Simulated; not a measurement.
# Si on Ag(111): change of the work function

Aim: the work function of Ag(111) at several coverages of Si (hcp site), and the dipole that each adsorbate carries.

Main program and level: unnamed code; plane-wave DFT, PBE, built-in PAW.

### Step 1. The structure

The cell holds 4 atoms: 4 Ag. Its edges and angles: a = 2.892 Å, b = 2.892 Å, c = 25.084 Å, α = 90.0°, β = 90.0°, γ = 60.0°. Vacuum lies along c.

### Step 2. The clean slab

The bare slab comes first, as the zero from which every change is counted. The two lowest layers are held at bulk places and the upper ones relax. The dipole correction removes the false field that a one-sided slab makes across the periodic vacuum, so each face gets a flat vacuum level of its own.

The input, input.yaml:

```yaml
crystal:
  lattice:
    - [2.8920667351, 0.0, 0.0]
    - [1.4460333675, 2.504603262, 0.0]
    - [0.0, 0.0, 25.084087803]
  atoms:
    - { symbol: Ag, position: [0.0, 0.0, 0.3587931947] }
    - { symbol: Ag, position: [0.3333333333, 0.3333333333, 0.4529310649] }
    - { symbol: Ag, position: [0.6666666667, 0.6666666667, 0.5470689351] }
    - { symbol: Ag, position: [0.0, 0.0, 0.6412068053] }
kpoints:
  mp_grid: { grid: [12, 12, 1] }
hamiltonian:
  xc: pbe
scf:
  occupations: { method: fermi_dirac, width: 0.1 }
  convergence: { dr2_threshold: 1.0e-08 }
efield:
  axis: 3
  dipole_correction: true
  ramp_position: 0.97
  ramp_width: 0.06
relax:
  f_tol: 0.02
  max_steps: 60
  constraints: [{ sites: [0, 1] }]
output:
  write_potential: true
  write_density: true
  volumetric_format: npy
```

On the command line:

```console
$ dft run input.yaml --threads 4 --pin off --max-ram 12288MiB --backend cpu --events-out ev --progress --plain --runs-dir out
```

Numbers of over 12 decimals in the logs are rounded to 6 here.

The log of the run:

```text
Engine: dft, x86_64-unknown-linux-gnu
Pseudopotentials: kind: paw
Pseudopotential: Ag, paw, valence charge 19, recommended cutoff 420 eV (normal), Ag.paw
Functional definition: PBE
  parameter kappa = 0.804
  parameter beta = 0.066725
  exchange = pbe_x(kappa = kappa, mu = beta*pi^2/3)
  correlation = pbe_c(beta = beta)
Crystal: 4 atoms, lattice volume = 181.696 Å³
Basis set: ecut = 420 eV, 3551 PW (Γ), exchange–correlation on 40×40×360 points (8 copies of the dense FFT grid, shifted against one another)
Bands: 46, of which v1, the nominal top of the filled ones, is band 38 counted from 1 (37 counted from 0)
Symmetry: 6 space group operations
k-points: 19 of 144 (time reversal used)
Non-local potential: Ag, projectors of the file, l = 0: 3, l = 1: 2, l = 2: 2, l = 3: 1
PAW form: soft (Blöchl's): semilocal exchange-correlation on the pseudo side does not see the compensation charge
PAW one-centre angular grid: Ag, 590 points (default); XC on 64 Gauss nodes
Initial density: superposition of atomic densities (neutral atoms: chi_scale 0, normalization atom), corrected by the library's trained network
Initial wavefunctions: pseudopotential atomic-orbital guess
Functional: x = pbe(κ = 0.804, μ = 0.219515), c = pbe(β = 0.066725)
SCF iter   1: F=—  HF=-30361.536039 eV  |F-HF|=—  |Δ(HF+E_count)|=         —  Δρ=1.43e-3  dr2=2.13e-2  ethr=1.77e-3  p=0.000 e·Å  D=2.60e-13 V/Å  ΔV_dip=-0.00 eV  dr2_dipole=1.52e-9  V_vac-E_F(+/−)=4.39/4.39 eV  ⟨swp⟩=7.4  Hψ=3672  notcnv=0  defer=12
efield: sawtooth ramp at fractional position 0.9700 (set: `efield.ramp_position`, or a place that a band, a saddle search or an elastic batch's reference lends), width 0.0600; the density the first Hamiltonian is built on has a dipole p = 0.000 e·Å; the dipole correction subtracts the counter field D = 2.60e-13 V/Å, which shifts the + side's vacuum level by -0.00 eV against the − side's; the planar-averaged density in the ramp window peaks in size at 3.3e-6 e/Å³
preconditioner: auto → LDOS  [metal: Δε(μ)=0.132 eV  Ē_g=9.346 eV  σ=0.100 eV  W_gap=0.32  n_scr=18 (ndim 8)  ℏωp=18.3 eV  f_vac=0.583  D(μ)=0.82/eV (n_scr^D=6)  β→1.0]
SCF iter   2: F=—  HF=-30361.540487 eV  |F-HF|=—  |Δ(HF+E_count)|=   4.45e-3  Δρ=1.71e-3  dr2=1.09e-2  ethr=2.80e-5  p=-0.000 e·Å  D=-9.71e-6 V/Å  ΔV_dip=0.00 eV  dr2_dipole=2.65e-10  V_vac-E_F(+/−)=4.43/4.43 eV  ⟨swp⟩=2.2  Hψ=1740  notcnv=0  defer=25
SCF iter   3: F=—  HF=-30361.538903 eV  |F-HF|=—  |Δ(HF+E_count)|=   1.58e-3  Δρ=5.15e-4  dr2=3.95e-4  ethr=1.43e-5  p=-0.000 e·Å  D=-2.42e-6 V/Å  ΔV_dip=0.00 eV  dr2_dipole=6.35e-10  V_vac-E_F(+/−)=4.45/4.45 eV  ⟨swp⟩=2.0  Hψ=1312  notcnv=0  defer=25
SCF iter   4: F=—  HF=-30361.538836 eV  |F-HF|=—  |Δ(HF+E_count)|=   6.70e-5  Δρ=7.08e-5  dr2=1.22e-5  ethr=5.20e-7  p=-0.000 e·Å  D=-1.66e-6 V/Å  ΔV_dip=0.00 eV  dr2_dipole=2.22e-10  V_vac-E_F(+/−)=4.45/4.45 eV  ⟨swp⟩=3.2  Hψ=1672  notcnv=0  defer=25
SCF iter   5: F=—  HF=-30361.538841 eV  |F-HF|=—  |Δ(HF+E_count)|=   4.57e-6  Δρ=2.65e-5  dr2=1.77e-6  ethr=1.60e-8  p=-0.000 e·Å  D=-6.24e-8 V/Å  ΔV_dip=0.00 eV  dr2_dipole=2.13e-12  V_vac-E_F(+/−)=4.45/4.45 eV  ⟨swp⟩=2.6  Hψ=1527  notcnv=0  defer=25
SCF iter   6: F=—  HF=-30361.538866 eV  |F-HF|=—  |Δ(HF+E_count)|=   2.56e-5  Δρ=9.20e-6  dr2=1.40e-7  ethr=2.33e-9  p=0.000 e·Å  D=9.55e-8 V/Å  ΔV_dip=-0.00 eV  dr2_dipole=5.77e-13  V_vac-E_F(+/−)=4.46/4.46 eV  ⟨swp⟩=2.2  Hψ=1219  notcnv=0  defer=25
SCF iter   7: F=—  HF=-30361.538866 eV  |F-HF|=—  |Δ(HF+E_count)|=   3.58e-8  Δρ=3.14e-6  dr2=2.09e-8  ethr=1.84e-10  p=0.000 e·Å  D=3.04e-8 V/Å  ΔV_dip=-0.00 eV  dr2_dipole=6.05e-13  V_vac-E_F(+/−)=4.46/4.46 eV  ⟨swp⟩=2.4  Hψ=1593  notcnv=0  defer=25
SCF iter   8: F=-30361.538866 eV  HF=-30361.538866 eV  |F-HF|=2.71e-9  |Δ(HF+E_count)|=   5.29e-9  Δρ=6.78e-7  dr2=5.64e-10  ethr=1.32e-11  p=-0.000 e·Å  D=-6.97e-9 V/Å  ΔV_dip=0.00 eV  dr2_dipole=1.63e-14  V_vac-E_F(+/−)=4.46/4.46 eV  ⟨swp⟩=8.7  Hψ=5215  notcnv=0
SCF 1 converged in 8 iterations: F = -30361.538866 eV  dr2 = 5.64e-10
  greatest PAW one-centre occupation: 1.000 electrons in one spin orbital (limit 2), on the Ag atom at site 1 (counted from 0), in its partial waves of l = 0
relax step   1: F+E_penalty+E_count = -30361.53886649 eV  Δ(F+E_penalty+E_count) = +0.000e0 eV  max|allowed force component| = 1.394e-1 eV/Å  Δτ_max = 0.0000 Å  (8 SCF iters, accepted)
Initial density: handed on by an earlier stage of this run
Initial wavefunctions: those handed on with the density
iter 1 solved again at ethr=1.65e-5 eV; its pass at ethr=3.10e-3 eV (dr2=1.25e-2 eV) is discarded
SCF iter   1: F=—  HF=-30361.545711 eV  |F-HF|=—  |Δ(HF+E_count)|=         —  Δρ=2.56e-3  dr2=1.12e-2  ethr=1.65e-5  p=-0.000 e·Å  D=-2.73e-8 V/Å  ΔV_dip=0.00 eV  dr2_dipole=8.08e-5  V_vac-E_F(+/−)=4.45/4.45 eV  ⟨swp⟩=2.0  Hψ=3443  notcnv=0  defer=33
efield: sawtooth ramp at fractional position 0.9700 (set: `efield.ramp_position`, or a place that a band, a saddle search or an elastic batch's reference lends), width 0.0600; the density the first Hamiltonian is built on has a dipole p = -0.000 e·Å; the dipole correction subtracts the counter field D = -2.73e-8 V/Å, which shifts the + side's vacuum level by +0.00 eV against the − side's; the planar-averaged density in the ramp window peaks in size at 6.5e-7 e/Å³
preconditioner: auto → LDOS  [metal: Δε(μ)=0.209 eV  Ē_g=9.267 eV  σ=0.100 eV  W_gap=0.48  n_scr=18 (ndim 8)  ℏωp=18.3 eV  f_vac=0.579  D(μ)=0.92/eV (n_scr^D=6)  β→1.0]
SCF iter   2: F=—  HF=-30361.545729 eV  |F-HF|=—  |Δ(HF+E_count)|=   1.82e-5  Δρ=2.20e-3  dr2=1.62e-2  ethr=1.47e-5  p=0.001 e·Å  D=1.26e-3 V/Å  ΔV_dip=-0.03 eV  dr2_dipole=1.53e-3  V_vac-E_F(+/−)=4.40/4.43 eV  ⟨swp⟩=2.1  Hψ=1485  notcnv=0  defer=33
SCF iter   3: F=—  HF=-30361.542237 eV  |F-HF|=—  |Δ(HF+E_count)|=   3.49e-3  Δρ=4.16e-4  dr2=3.20e-4  ethr=1.47e-5  p=-0.002 e·Å  D=-1.87e-3 V/Å  ΔV_dip=0.05 eV  dr2_dipole=4.02e-5  V_vac-E_F(+/−)=4.49/4.44 eV  ⟨swp⟩=2.0  Hψ=1399  notcnv=0  defer=33
SCF iter   4: F=—  HF=-30361.542206 eV  |F-HF|=—  |Δ(HF+E_count)|=   3.17e-5  Δρ=2.30e-4  dr2=1.11e-4  ethr=4.21e-7  p=-0.001 e·Å  D=-1.01e-3 V/Å  ΔV_dip=0.03 eV  dr2_dipole=2.24e-7  V_vac-E_F(+/−)=4.47/4.44 eV  ⟨swp⟩=2.2  Hψ=1528  notcnv=0  defer=33
SCF iter   5: F=—  HF=-30361.542194 eV  |F-HF|=—  |Δ(HF+E_count)|=   1.19e-5  Δρ=3.25e-5  dr2=3.43e-6  ethr=1.46e-7  p=-0.001 e·Å  D=-1.14e-3 V/Å  ΔV_dip=0.03 eV  dr2_dipole=7.57e-7  V_vac-E_F(+/−)=4.47/4.44 eV  ⟨swp⟩=2.0  Hψ=1327  notcnv=0  defer=33
SCF iter   6: F=—  HF=-30361.542212 eV  |F-HF|=—  |Δ(HF+E_count)|=   1.83e-5  Δρ=1.26e-5  dr2=3.00e-7  ethr=4.51e-9  p=-0.001 e·Å  D=-1.17e-3 V/Å  ΔV_dip=0.03 eV  dr2_dipole=8.74e-9  V_vac-E_F(+/−)=4.47/4.44 eV  ⟨swp⟩=2.0  Hψ=1297  notcnv=0  defer=33
SCF iter   7: F=—  HF=-30361.542212 eV  |F-HF|=—  |Δ(HF+E_count)|=   9.44e-8  Δρ=3.85e-6  dr2=3.51e-8  ethr=3.94e-10  p=-0.001 e·Å  D=-1.17e-3 V/Å  ΔV_dip=0.03 eV  dr2_dipole=2.80e-12  V_vac-E_F(+/−)=4.47/4.44 eV  ⟨swp⟩=2.0  Hψ=1501  notcnv=0  defer=33
SCF iter   8: F=-30361.542212 eV  HF=-30361.542212 eV  |F-HF|=2.99e-9  |Δ(HF+E_count)|=   2.52e-8  Δρ=8.95e-7  dr2=1.21e-9  ethr=1.32e-11  p=-0.001 e·Å  D=-1.16e-3 V/Å  ΔV_dip=0.03 eV  dr2_dipole=2.58e-11  V_vac-E_F(+/−)=4.47/4.44 eV  ⟨swp⟩=9.0  Hψ=5307  notcnv=0
SCF 2 converged in 8 iterations: F = -30361.542212 eV  dr2 = 1.21e-9
relax step   2: F+E_penalty+E_count = -30361.54221217 eV  Δ(F+E_penalty+E_count) = -3.346e-3 eV  max|allowed force component| = 5.879e-2 eV/Å  Δτ_max = 0.1208 Å  (8 SCF iters, accepted)
SCF iter   1: F=—  HF=-30361.543996 eV  |F-HF|=—  |Δ(HF+E_count)|=         —  Δρ=9.71e-4  dr2=1.77e-3  ethr=2.01e-5  p=-0.001 e·Å  D=-1.16e-3 V/Å  ΔV_dip=0.03 eV  dr2_dipole=5.25e-5  V_vac-E_F(+/−)=4.48/4.45 eV  ⟨swp⟩=3.8  Hψ=2048  notcnv=0  defer=33
efield: sawtooth ramp at fractional position 0.9700 (set: `efield.ramp_position`, or a place that a band, a saddle search or an elastic batch's reference lends), width 0.0600; the density the first Hamiltonian is built on has a dipole p = -0.001 e·Å; the dipole correction subtracts the counter field D = -1.16e-3 V/Å, which shifts the + side's vacuum level by +0.03 eV against the − side's; the planar-averaged density in the ramp window peaks in size at 7.8e-7 e/Å³
preconditioner: auto → LDOS  [metal: Δε(μ)=0.206 eV  Ē_g=9.288 eV  σ=0.100 eV  W_gap=0.47  n_scr=18 (ndim 8)  ℏωp=18.3 eV  f_vac=0.581  D(μ)=0.89/eV (n_scr^D=6)  β→1.0]
SCF iter   2: F=—  HF=-30361.544014 eV  |F-HF|=—  |Δ(HF+E_count)|=   1.81e-5  Δρ=9.28e-4  dr2=2.53e-3  ethr=2.33e-6  p=-0.002 e·Å  D=-1.70e-3 V/Å  ΔV_dip=0.04 eV  dr2_dipole=3.84e-5  V_vac-E_F(+/−)=4.50/4.46 eV  ⟨swp⟩=2.7  Hψ=1897  notcnv=0  defer=33
SCF iter   3: F=—  HF=-30361.543440 eV  |F-HF|=—  |Δ(HF+E_count)|=   5.74e-4  Δρ=1.90e-4  dr2=6.10e-5  ethr=2.33e-6  p=-0.001 e·Å  D=-6.14e-4 V/Å  ΔV_dip=0.02 eV  dr2_dipole=4.87e-6  V_vac-E_F(+/−)=4.47/4.45 eV  ⟨swp⟩=2.0  Hψ=1396  notcnv=0  defer=33
SCF iter   4: F=—  HF=-30361.543423 eV  |F-HF|=—  |Δ(HF+E_count)|=   1.78e-5  Δρ=8.92e-5  dr2=1.40e-5  ethr=8.03e-8  p=-0.001 e·Å  D=-8.67e-4 V/Å  ΔV_dip=0.02 eV  dr2_dipole=8.59e-9  V_vac-E_F(+/−)=4.47/4.45 eV  ⟨swp⟩=2.5  Hψ=1546  notcnv=0  defer=33
SCF iter   5: F=—  HF=-30361.543428 eV  |F-HF|=—  |Δ(HF+E_count)|=   5.44e-6  Δρ=1.46e-5  dr2=9.75e-7  ethr=1.84e-8  p=-0.001 e·Å  D=-8.27e-4 V/Å  ΔV_dip=0.02 eV  dr2_dipole=2.55e-7  V_vac-E_F(+/−)=4.47/4.45 eV  ⟨swp⟩=2.0  Hψ=1332  notcnv=0  defer=33
SCF iter   6: F=—  HF=-30361.543462 eV  |F-HF|=—  |Δ(HF+E_count)|=   3.41e-5  Δρ=4.76e-6  dr2=6.34e-8  ethr=1.28e-9  p=-0.001 e·Å  D=-8.00e-4 V/Å  ΔV_dip=0.02 eV  dr2_dipole=9.80e-9  V_vac-E_F(+/−)=4.47/4.45 eV  ⟨swp⟩=2.0  Hψ=1200  notcnv=0  defer=33
SCF iter   7: F=—  HF=-30361.543462 eV  |F-HF|=—  |Δ(HF+E_count)|=   2.80e-8  Δρ=1.89e-6  dr2=1.05e-8  ethr=1.32e-11  p=-0.001 e·Å  D=-7.97e-4 V/Å  ΔV_dip=0.02 eV  dr2_dipole=1.63e-11  V_vac-E_F(+/−)=4.47/4.45 eV  ⟨swp⟩=9.1  Hψ=5612  notcnv=0
SCF iter   8: F=-30361.543462 eV  HF=-30361.543462 eV  |F-HF|=9.75e-10  |Δ(HF+E_count)|=   4.10e-9  Δρ=4.65e-7  dr2=2.72e-10  ethr=1.32e-11  p=-0.001 e·Å  D=-7.96e-4 V/Å  ΔV_dip=0.02 eV  dr2_dipole=9.85e-14  V_vac-E_F(+/−)=4.47/4.45 eV  ⟨swp⟩=8.2  Hψ=5047  notcnv=0
SCF 3 converged in 8 iterations: F = -30361.543462 eV  dr2 = 2.72e-10
relax step   3: F+E_penalty+E_count = -30361.54346218 eV  Δ(F+E_penalty+E_count) = -1.250e-3 eV  max|allowed force component| = 3.526e-3 eV/Å  Δτ_max = 0.0437 Å  (8 SCF iters, accepted)
NSCF: frozen V_eff on 19 k-points
the band table was solved once a step of the walk had ended and its energy, with any forces and stress, was formed, with the checks that follow a solve (4634 applications of the Hamiltonian). They found nothing against the state; the energy, forces and stress were not computed again (output.eigenvalues in the input reference)
SCF converged after 8 iterations
Free energy (F): -30361.543462 eV
Harris-Foulkes:  -30361.543462 eV  (|F-HF|=9.75e-10)
Internal energy: -30361.511446 eV  (E = F + TS)
E sigma→0 (E₀):  -30361.527454 eV
Entropy (-TS):   -0.032016 eV (-8.004 meV/atom)
Fermi energy:    3.774940 eV
Dipole field:    D = -0.000797 V/Å  (p = -0.000800 e·Å, saw-weighted, corrected)
Work function:   Φ+ = 4.4694 eV   Φ− = 4.4494 eV
Levels:          The Fermi level and band energies are counted from a zero that moves with the ramp; work functions are not
--- Per-component energies (eV) ---
  E_band       = -1960.547775
  E_kinetic    = 2109.099075
  E_local      = -128020.276693  (includes V_loc(G=0)·N_el)
  E_nonlocal   = 320.756909
  E_hartree    = 63107.808708
  E_xc         = -738.272181
  E_vxc        = -937.843934  (∫ρ·V_xc dr)
  E_paw        = -15609.056264  (= ΣΔE_a)
  E_vpaw       = -1647.903650  (= ΣTr[D̂ρ^β])
  E_aug_tail   = 0.001306  (compensation charges beyond the density's cutoff)
  E_efield     = 0.000000  (sawtooth field / dipole correction)
  E_vefield    = 0.001582  (∫n·V_field dr)
  E_ewald      = 48468.427694
  E_smearing   = -0.032016  (= −TS)
  E_closure    = -0.000000  (closes the sum)
  Σ components = -30361.543462   (vs F -30361.543462, Δ=0.00e0)
--- Forces (eV/Å), atoms counted from 1 ---
  atom   1  Ag    -0.00000000     0.00000000    -0.13252267
  atom   2  Ag     0.00000000    -0.00000000     0.12981904
  atom   3  Ag    -0.00000000    -0.00000000     0.00352622
  atom   4  Ag    -0.00000000     0.00000000    -0.00082127
  max |Σ_I F_I| component: 1.31e-6 eV/Å
--- Band table (eV; the first three rows and the last of 19) ---
  k-point 0: bands = [... 34 lower, 0.3804, 0.4880, 0.4880, 0.7234, 0.7234, 2.7357, 3.9494, 7.7601, ... 4 higher]
  k-point 1: bands = [... 34 lower, 0.3192, 0.4035, 0.4876, 0.7293, 1.0045, 3.0032, 4.3438, 7.8970, ... 4 higher]
  k-point 2: bands = [... 34 lower, 0.1786, 0.4121, 0.4831, 0.7430, 1.5725, 3.6517, 5.3129, 8.3086, ... 4 higher]
  k-point 18: bands = [... 34 lower, 0.6631, 0.6714, 7.1502, 7.3285, 7.3357, 8.0731, 8.0825, 8.4313, ... 4 higher]
--- Relaxed structure (3 steps of the walk, 3 accepted, 0 SCFs on fresh bases) ---
  F+E_penalty+E_count = -30361.54346218 eV   max|allowed force component| = 3.526e-3 eV/Å
  atoms:
    - { symbol: Ag, position: [0.0, 0.0, 0.3587931947] }
    - { symbol: Ag, position: [0.333333, 0.333333, 0.452931] }
    - { symbol: Ag, position: [0.666667, 0.666667, 0.548158] }
    - { symbol: Ag, position: [2.5445411667508047e-18, -1.1400014543183414e-18, 0.644283] }
```

Wall time 14 s (4 threads of Intel Xeon Platinum 8259CL at 2.50GHz (Skylake/Cascade Lake), shared host); peak memory 0.75 GiB; 41 s of CPU time.

Relaxation path:

```
step  energy less that of the first step (eV)  largest force component (eV/Å)
   1                                   0.0000                          0.1394
   2                                  -0.0033                          0.0588
   3                                  -0.0046                          0.0035
```

The run keeps the 6 symmetry operations that it works with, so distortions that break them were not tested.

The atoms that moved most (Å):

```
atom     dx     dy     dz  length
 Ag4  0.000  0.000  0.077   0.077
 Ag3  0.000  0.000  0.027   0.027
```

Final coordinates:

```xyz
4
Lattice="2.8921 0.0000 0.0000 1.4460 2.5046 0.0000 0.0000 0.0000 25.0841" Properties=species:S:1:pos:R:3
Ag    0.0000    0.0000    9.0000
Ag    1.4460    0.8349   11.3614
Ag    2.8921    1.6697   13.7500
Ag    0.0000    0.0000   16.1612
```

This step gave:

* energy at zero smearing: -30361.5275 eV
* work function, upper face: 4.469 eV
* dipole along the normal: -8.00e-4 e·Å

Running mean over 2.361 Å of the planar mean; the ramp of the sawtooth is left out. Electron's electrostatic potential energy less the Fermi level against z:

```
z (Å)  electron's electrostatic potential energy less the Fermi level (eV)
    4                                                                 4.45
    5                                                                 4.44
    6                                                                 4.38
    7                                                                 3.48
    8                                                                -2.25
    9                                                                -5.85
   10                                                                -6.03
   11                                                                -6.05
   12                                                                -5.92
   13                                                                -5.89
   14                                                                -5.97
   15                                                                -5.68
   16                                                                -5.86
   17                                                                -3.28
   18                                                                 2.97
   19                                                                 4.36
   20                                                                 4.46
   21                                                                 4.47
   22                                                                 4.47
```

The relaxation took 3 steps and lowered the energy by 0.0046 eV; the largest force on the free atoms ends at 0.0035 eV/Å.

The work function of the upper face is 4.47 eV.

[end of part 1 of 5]

[Logs are printed without paths, hosts, clocks, repeated set-up lines and the standing remarks that a program may print on its own settings, such as how far it seeks lower states.]

[Hosts, paths, dates, database ids (printed as entryN), source tags and the programs' standing remarks are cut or masked in the printed files.]

[Maps of the electrostatic potential energy from the program leave out the sawtooth potential of an applied field or a dipole correction, so their vacuum need not be flat; planar profiles and work functions include it.]
